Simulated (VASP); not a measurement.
RuN:

```
CELL_PARAMETERS angstrom
2.98280 0.00000 0.00000
-1.49140 2.58318 0.00000
0.00000 0.00000 2.91107
ATOMIC_POSITIONS crystal
Ru 0.00000 0.00000 0.00000
N 0.66667 0.33333 0.50000
```

The cell comes from a database or a generator and needn't be the stable form of this composition.

Base run:

```yaml
Program: VASP 6.6.1
Functional: PBEsol
Potentials_or_basis: VASP PAW PBE potentials, release 64 (Ru_pv, N)
Cutoff: 520 eV
k_mesh: 7 × 7 × 6
Occupations: gaussian, width 0.05 eV
Spin: collinear spin, ferromagnetic start
Starting_moments: "[1.0, 0.0] μB"
Hubbard_terms: Ru d U = 7 eV
```

Its results: band gap on the k mesh none (metal or under the smearing width); pressure -3.4 GPa; net moment 3.01 μB per cell; site moments Ru +3.10; N -0.05 μB.

Task: The run is repeated on the same cell with these changes: hubbard terms from Ru d U = 7 eV to Ru d U = 5 eV; further incar settings from ALGO = Normal; EDIFF = 1e-06; NBANDS = 20 to ALGO = Fast; EDIFF = 1e-06; NBANDS = 20. What comes out?

Result: Band gap on the k mesh none (metal or under the smearing width); pressure -9.8 GPa; net moment 2.86 μB per cell; site moments Ru +2.82; N +0.03 μB.

Caveats: the PAW data sets were made with another functional, which shifts forces and pressure a little.

Cost: two timed runs behind this (PBEsol+U single point; inputs of 2 atoms) needed 18 s of wall time each, on one MPI rank of Intel Xeon 6975P-C (Granite Rapids). Launch command: `mpirun -np 1 vasp_std > vasp.out`. The hosts were shared with other jobs.
